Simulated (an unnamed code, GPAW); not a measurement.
HgF2: GLLB-SC, run from Python

These are simulated results from GPAW 26.7.0, not measurements. The cell was built from a prototype and was relaxed with r2SCAN in plane waves (unnamed code). Not every such cell is a known phase. All runs are without spin polarisation.

It is cubic, Fm-3m (No. 225); a = 5.547 Å in the conventional setting, 14.22 Å³ an atom. Around Hg lie 8 F at 2.40 Å; around F lie 4 Hg at 2.40 Å.

GLLB-SC is a model potential. Its fundamental gap is the Kohn-Sham gap plus a derivative discontinuity, which the script evaluates at the band edges among the listed k points. Its total energy isn't variational and serves nothing here.

Input script:

```python
import json
from ase import Atoms
from gpaw import GPAW, PW, FermiDirac

atoms = Atoms(['Hg', 'F', 'F'],
              cell=[[0.0, 2.77334468, 2.77334468], [2.77334468, 0.0, 2.77334468], [2.77334468, 2.77334468, 0.0]],
              scaled_positions=[[0.0, 0.0, 0.0], [0.25, 0.25, 0.25], [0.75, 0.75, 0.75]],
              pbc=True)
calc = GPAW(mode=PW(400), xc='GLLBSC', kpts={'size': (6, 6, 6), 'gamma': True},
            occupations=FermiDirac(0.02), maxiter=100, legacy_gpaw=True, txt='gpaw.txt')
atoms.calc = calc
res = {'energy': atoms.get_potential_energy(force_consistent=True)}
res['electrons'] = calc.get_number_of_electrons()
res['k'] = calc.get_ibz_k_points().tolist()
res['levels'] = [calc.get_eigenvalues(kpt=i).tolist() for i in range(len(res['k']))]
points = [[0.0, 0.0, 0.0], [0.5, 0.0, 0.5], [0.625, 0.25, 0.625], [0.375, 0.375, 0.75], [0.5, 0.5, 0.5], [0.5, 0.25, 0.75]]
bands = calc.fixed_density(kpts=points, symmetry='off', nbands=round(res['electrons']) // 2 + 6, convergence={'bands': -2}, txt='bands.txt')
res['points'] = [bands.get_eigenvalues(kpt=i).tolist() for i in range(len(points))]
homo, lumo = bands.get_homo_lumo()
potential = calc.hamiltonian.xc.response.calculate_discontinuity_potential(homo, lumo)
res['discontinuity'] = bands.hamiltonian.xc.response.calculate_discontinuity(potential)
json.dump(res, open('results.json', 'w'))
print('free energy (eV):', round(res['energy'], 5))
```

Command: `python run.py`.

The log gpaw.txt, trimmed of paths, versions and times, then the last line on the terminal. An iter line gives the energy in eV and the logarithms of the changes of orbitals (plane waves alone) and density (c: converged):

```
___ ___ ___ _ _ _
 |   |   |_  | | | |

 | | | | | . | | | |

 |__ |  _|___|_____|  26.7.0
 |___|_|

Input parameters:
  kpts: {gamma: True,
         size: (6, 6, 6)}
  maxiter: 100
  mode: {ecut: 400.0,
         name: pw}
  occupations: {fixmagmom: False,
                name: fermi-dirac,
                width: 0.02}
  xc: GLLBSC

System changes: positions, numbers, cell, pbc, initial_charges, initial_magmoms

Initialize ...

species:
  Hg:
    name:    Mercury
    Z:       80.0
    valence: 18
    core:    62
    charge:  0.0  # [|e|]
    compensation charges:
      type: gauss
      rc: 0.41  # [Å]
      lmax: 2
    cutoffs:
      filter: 2.17  # [Å]
      core: 2.06  # [Å]
    projectors
    | kind |    occ | energy [eV] | rcut [Å] |

    |------|--------|-------------|----------|

    |   6s |  2.000 |      -9.684 |    1.307 |

    |   5p |  6.000 |     -69.468 |    1.291 |

    |   6p |  0.000 |      -3.089 |    1.291 |

    |   5d | 10.000 |     -13.011 |    1.302 |

    |    s |        |      17.527 |    1.307 |

    |    d |        |      14.201 |    1.302 |

    Using partial waves for Hg as LCAO basis

  F:
    name:    Fluorine
    Z:       9.0
    valence: 7
    core:    2
    charge:  0.0  # [|e|]
    compensation charges:
      type: gauss
      rc: 0.20  # [Å]
      lmax: 2
    cutoffs:
      filter: 1.14  # [Å]
      core: 0.74  # [Å]
    projectors
    | kind |    occ | energy [eV] | rcut [Å] |

    |------|--------|-------------|----------|

    |   2s |  2.000 |     -36.122 |    0.635 |

    |   2p |  5.000 |     -16.598 |    0.635 |

    |    s |        |      -8.911 |    0.635 |

    |    p |        |      10.613 |    0.635 |

    |    d |        |       0.000 |    0.635 |

    Using partial waves for F as LCAO basis

Reference energy: -538424.938727  # eV

Spin-paired calculation

Convergence criteria:
 Maximum [total energy] change in last 3 cyles: 0.0005 eV / valence electron
 Maximum integral of absolute [dens]ity change: 0.0001 electrons / valence electron
 Maximum integral of absolute [eigenst]ate change: 4e-08 eV^2 / valence electron
 Maximum number of scf [iter]ations: 100
 (Square brackets indicate name in SCF output, whereas a 'c' in
 the SCF output indicates the quantity has converged.)

Symmetries present (total): 48

  ( 1  0  0)  ( 1  0  0)  ( 1  0  0)  ( 1  0  0)  ( 1  0 -1)  ( 1  0 -1)
  ( 1  0 -1)  ( 1 -1  0)  ( 0  1  0)  ( 0  0  1)  ( 1  0  0)  ( 1 -1  0)
  ( 1 -1  0)  ( 1  0 -1)  ( 0  0  1)  ( 0  1  0)  ( 1 -1  0)  ( 1  0  0)

  ( 1  0 -1)  ( 1  0 -1)  ( 1 -1  0)  ( 1 -1  0)  ( 1 -1  0)  ( 1 -1  0)
  ( 0  1 -1)  ( 0  0 -1)  ( 1  0  0)  ( 1  0 -1)  ( 0 -1  1)  ( 0 -1  0)
  ( 0  0 -1)  ( 0  1 -1)  ( 1  0 -1)  ( 1  0  0)  ( 0 -1  0)  ( 0 -1  1)

  ( 0  1  0)  ( 0  1  0)  ( 0  1  0)  ( 0  1  0)  ( 0  1 -1)  ( 0  1 -1)
  ( 1  0  0)  ( 0  1 -1)  ( 0  0  1)  (-1  1  0)  ( 1  0 -1)  ( 0  1  0)
  ( 0  0  1)  (-1  1  0)  ( 1  0  0)  ( 0  1 -1)  ( 0  0 -1)  (-1  1  0)

  ( 0  1 -1)  ( 0  1 -1)  ( 0  0  1)  ( 0  0  1)  ( 0  0  1)  ( 0  0  1)
  ( 0  0 -1)  (-1  1  0)  ( 1  0  0)  ( 0  1  0)  ( 0 -1  1)  (-1  0  1)
  ( 1  0 -1)  ( 0  1  0)  ( 0  1  0)  ( 1  0  0)  (-1  0  1)  ( 0 -1  1)
[... 7 lines left out ...]
  ( 1 -1  0)  ( 0  0  1)  ( 0 -1  1)  (-1  0  0)  ( 1 -1  0)  ( 0  0 -1)

  (-1  1  0)  (-1  1  0)  (-1  1  0)  (-1  1  0)  (-1  0  1)  (-1  0  1)
  ( 0  1  0)  ( 0  1 -1)  (-1  0  1)  (-1  0  0)  ( 0  0  1)  ( 0 -1  1)
  ( 0  1 -1)  ( 0  1  0)  (-1  0  0)  (-1  0  1)  ( 0 -1  1)  ( 0  0  1)

  (-1  0  1)  (-1  0  1)  (-1  0  0)  (-1  0  0)  (-1  0  0)  (-1  0  0)
  (-1  1  0)  (-1  0  0)  ( 0  0 -1)  ( 0 -1  0)  (-1  1  0)  (-1  0  1)
  (-1  0  0)  (-1  1  0)  ( 0 -1  0)  ( 0  0 -1)  (-1  0  1)  (-1  1  0)

216 k-points: 6 x 6 x 6 Monkhorst-Pack grid + [1/12,1/12,1/12]
16 k-points in the irreducible part of the Brillouin zone
       k-points in crystal coordinates                weights
   0:     0.00000000    0.00000000    0.00000000          1/216
   1:     0.16666667    0.16666667    0.00000000          6/216
   2:     0.16666667    0.16666667    0.16666667          8/216
   3:     0.33333333    0.16666667    0.16666667         12/216
   4:     0.33333333    0.33333333   -0.33333333         12/216
   5:     0.33333333    0.33333333    0.00000000          6/216
   6:     0.33333333    0.33333333    0.16666667         24/216
   7:     0.33333333    0.33333333    0.33333333          8/216
   8:     0.50000000    0.33333333   -0.33333333         24/216
   9:     0.50000000    0.33333333   -0.16666667         12/216
          ...
  15:     0.50000000    0.50000000    0.50000000          4/216

Wave functions: Plane wave expansion
  Cutoff energy: 400.000 eV
  Number of coefficients (min, max): 749, 786
  Pulay-stress correction: 0.000000 eV/Ang^3 (de/decut=0.000000)
  Using FFTW library
  ScaLapack parameters: grid=1x1, blocksize=None
  Wavefunction extrapolation:
    Improved wavefunction reuse through dual PAW basis

Occupation numbers: Fermi-Dirac:
  width: 0.0200  # eV

Eigensolver
   Davidson(niter=2)

Densities:
  Coarse grid: 20*20*20 grid
  Fine grid: 40*40*40 grid
  Total Charge: 0.000000

Density mixing:
  Method: separate
  Backend: msr1
  Linear mixing parameter: 0.05
  old densities: 10
  Width of damping distribution: 1.1
  Damping of long wavelength oscillations: 20

Hamiltonian:
  XC and Coulomb potentials evaluated on a 40*40*40 grid
  Using the GLLBSC Exchange-Correlation functional
  External potential:
    NoExternalPotential

XC parameters: GLLBSC functional being used consists of
  -----------------------------------------------------------------------
  | Weight | Module     | Description                                   |

  -----------------------------------------------------------------------
  |  1.000 | SCREENING  | GGA_X_PBE_SOL with 2 nearest neighbor stencil |

  |  1.000 | RESPONSE   | eps=0.0500 eV                                 |

  |  1.000 | XC         | GGA_C_PBE_SOL with 2 nearest neighbor stencil |

  -----------------------------------------------------------------------

Total number of cores used: 1

Number of atoms: 3
Number of atomic orbitals: 20
Number of bands in calculation: 20
Number of valence electrons: 32
Bands to converge: occupied

... initialized

Initializing position-dependent things.

Density initialized from atomic densities
Creating initial wave functions:
  20 bands from LCAO basis set
Positions:
   0 Hg     0.000000    0.000000    0.000000    ( 0.0000,  0.0000,  0.0000)
   1 F      1.386672    1.386672    1.386672    ( 0.0000,  0.0000,  0.0000)
   2 F      4.160017    4.160017    4.160017    ( 0.0000,  0.0000,  0.0000)

Unit cell:
           periodic     x           y           z      points  spacing
  1. axis:    yes    0.000000    2.773345    2.773345    20     0.1601
  2. axis:    yes    2.773345    0.000000    2.773345    20     0.1601
  3. axis:    yes    2.773345    2.773345    0.000000    20     0.1601

  Lengths:   3.922102   3.922102   3.922102
  Angles:   60.000000  60.000000  60.000000

Effective grid spacing dv^(1/3) = 0.1747

iter:   1   -11.460499
iter:   2    -8.941891   -0.95  -1.09
iter:   3    -8.098469   -1.09  -1.15
iter:   4    -6.339078   -1.36  -1.34
iter:   5    -7.923426   -1.29  -1.63
iter:   6    -6.379130   -1.73  -1.48
iter:   7    -6.449912   -3.24  -2.31
iter:   8    -6.497725   -2.76  -2.36
iter:   9    -6.539549   -3.60  -2.95
iter:  10    -6.503743   -4.19  -2.83
iter:  11    -6.518074   -4.53  -3.13
iter:  12    -6.517483c  -5.40  -3.42
iter:  13    -6.515807c  -6.24  -4.26c
iter:  14    -6.513417c  -6.04  -4.18c
iter:  15    -6.513847c  -7.25  -4.71c
iter:  16    -6.513773c  -8.04c -4.58c

Converged after 16 iterations.

Energy contributions relative to reference atoms: (reference = -538424.938727)

Kinetic:        +79.472959
Potential:      -66.178071
External:        +0.000000
XC:             -17.469976
Entropy (-ST):   -0.000000
Local:           -2.338684
SIC:             +0.000000
--------------------------
Free energy:     -6.513773
Extrapolated:    -6.513773

GLLBSC response reference energy: -1.77695 eV (from HOMO)

Showing only first 2 kpts
 Kpt  Band  Eigenvalues  Occupancy
  0    14     -1.77661    2.00000
  0    15     -1.77661    2.00000
  0    16      0.21242    0.00000
  0    17     11.41104    0.00000

  1    14     -1.99991    2.00000
  1    15     -1.99986    2.00000
  1    16      1.29742    0.00000
  1    17      9.98658    0.00000

Fermi level: -0.17384

Gap: 1.989 eV
Transition (v -> c):
  (s=0, k=0, n=15, [0.00, 0.00, 0.00]) -> (s=0, k=0, n=16, [0.00, 0.00, 0.00])
No difference between direct/indirect transitions

free energy (eV): -6.51377
```

The gap in the log is over the mesh alone; results.json adds the listed points. GLLB-SC gives a gap of 2.93 eV (1.989 eV Kohn-Sham over the listed points plus 0.936 eV discontinuity). On the same cell, plane-wave PBE (unnamed code, 8×8×8 k points and the special points) gives a gap of 0.94 eV and r2SCAN a gap of 1.50 eV; on shared hosts these took about 2 and 4.6 core-seconds on the 3-atom cell. Spin-orbit coupling, left out in all these runs, can cut or reorder the gap by tenths of an eV, up to about 1 eV with Pb or Bi.

Spin-orbit coupling is left out; in compounds of Pb, Bi, Tl or Hg it can lower a gap by up to about 1 eV, split its edges or invert the bands.
